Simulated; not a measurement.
**EuGa4 (BaAl4 type): other levels of theory at one geometry**

The task here is to estimate one member of a computed series from the others.

Method: DFT at several levels, plane waves, PAW.

4 further runs of the same task are left out: 4 that didn't finish.

### The structure to begin with

It takes space group I4/mmm (No. 139, tetragonal). Conventional cell: a = 4.441 Å, b = 4.441 Å, c = 10.778 Å, α = 90.00°, β = 90.00°, γ = 90.00°. Eu (site symmetry 4/mmm) is surrounded by 16 Ga at 3.38 to 3.49 Å. Ga (site symmetry -4m2) has 4 Ga at 2.64 Å as nearest neighbours. Ga (site symmetry 4mm) has 5 Ga at 2.52 to 2.64 Å as nearest neighbours.

Structure file:

```
CELL_PARAMETERS angstrom
-2.22041 2.22041 5.38917
2.22041 -2.22041 5.38917
2.22041 2.22041 -5.38917
ATOMIC_POSITIONS crystal
Eu 0.00000 0.00000 0.00000
Ga 0.75000 0.25000 0.50000
Ga 0.25000 0.75000 0.50000
Ga 0.38322 0.38322 0.00000
Ga 0.61678 0.61678 0.00000
```

This cell comes from an earlier session at PBE+U (U_eff = 6 eV on Eu 4f): 21.256 Å³/atom at 0.00 GPa, on a 8×8×8 mesh, no gap, moments in the atoms' spheres Eu 6.95 μB.

Levels to run: PBE+U with U = 5 eV on Eu 4f; PBE+U with U = 3 eV on Eu 4f; PBE+U with U = 2 eV on Eu 4f; PBE+U+SOC with U = 6 eV on Eu 4f, moments along [001]. Hardware: 4 threads of Arm Neoverse V2, shared host.

Set-up of the first run:

Contents of input.yaml:

```yaml
crystal:
  lattice:
    - [-2.2204091683, 2.2204091683, 5.389174749]
    - [2.2204091683, -2.2204091683, 5.389174749]
    - [2.2204091683, 2.2204091683, -5.389174749]
  atoms:
    - { symbol: Eu, position: [0.0, 0.0, 0.0], spin: 7.65 }
    - { symbol: Ga, position: [0.75, 0.25, 0.5] }
    - { symbol: Ga, position: [0.25, 0.75, 0.5] }
    - { symbol: Ga, position: [0.3832234628, 0.3832234628, 0.0] }
    - { symbol: Ga, position: [0.6167765372, 0.6167765372, 0.0] }
basis:
  ecutwfc: 420
  ecutrho_ratio: 4
kpoints:
  mp_grid: { grid: [8, 8, 8] }
hamiltonian:
  xc: pbe
  hubbard: { sites: [{ species: Eu, l: f, u_eff: 5.0 }] }
scf:
  occupations: { method: gaussian, width: 0.05 }
  lower_state_search: "off"
output:
  forces: true
  stress: true
  eigenvalues: true
  populations: true
  hubbard: { sites: [{ species: Eu, l: f }] }
  dos: { projected: true, de: 0.02 }
magnetization:
  spin_polarized: true
checkpoint:
  read: start.run
  write: ck
  compress: false
  write_wavefunctions: false
  write_every: 100000
```

start.run holds the state of a PBE+U run on this cell.

Command:

```sh
> dft run input.yaml --threads 4 --pin off --max-ram 7168MiB --backend cpu --events-out ev --progress --plain --runs-dir out
```

Steps of the session up to this table: PBE+U with U = 5 eV on Eu 4f; PBE+U with U = 3 eV on Eu 4f; PBE+U with U = 2 eV on Eu 4f; Seeding on a coarse mesh: PBE+U+SOC with U = 6 eV on Eu 4f, moments along [001]; PBE+U+SOC with U = 6 eV on Eu 4f, moments along [001].

One table of the session follows, with a row left open; its other results are not shown here.

| level | pressure (GPa) | largest spin moment (μB) |
| --- | --- | --- |
| PBE+U with U = 6 eV on Eu 4f | 0.0 | 6.95 |
| PBE+U with U = 2 eV on Eu 4f | -0.6 | 6.89 |
| PBE+U with U = 3 eV on Eu 4f | ? | ? |
| PBE+U with U = 5 eV on Eu 4f | -0.1 | 6.95 |
| PBE+U+SOC with U = 6 eV on Eu 4f, moments along [001] | -0.1 | 6.91 |

**Question.** Estimate the row for PBE+U with U = 3 eV on Eu 4f.

The run gave: pressure (GPa): -0.4; largest spin moment (μB): 6.92. In the column «pressure (GPa)» it lies between PBE+U with U = 2 eV on Eu 4f (-0.6) and PBE+U with U = 5 eV on Eu 4f (-0.1).

The pressure runs from -0.6 GPa (PBE+U with U = 2 eV on Eu 4f) to 0.0 GPa (PBE+U with U = 6 eV on Eu 4f); a negative pressure means that level wants a smaller cell, a positive one a larger cell. Runs that start from the base's state can stay on it, so another U may have a lower state that wasn't reached. Total energies of different levels have different zeros and can't be compared.

Caveats from the session: Warnings in the runs' records: filled band counts differ across k points, stress scf threshold loose, stability check not made.

Run times: 6 timed runs behind this (inputs of 5 atoms) needed 11 to 81 s of wall time each (median 31 s), on 4 threads of Arm Neoverse V2. Among them: PBE+U single point (3 runs), 11 to 18 s each; PBE+U single point with spin-orbit coupling (2 runs), 45 to 81 s each. The times give a sense of scale, and aren't a controlled comparison. The machines were shared, so the times are rough. The program was a development build.
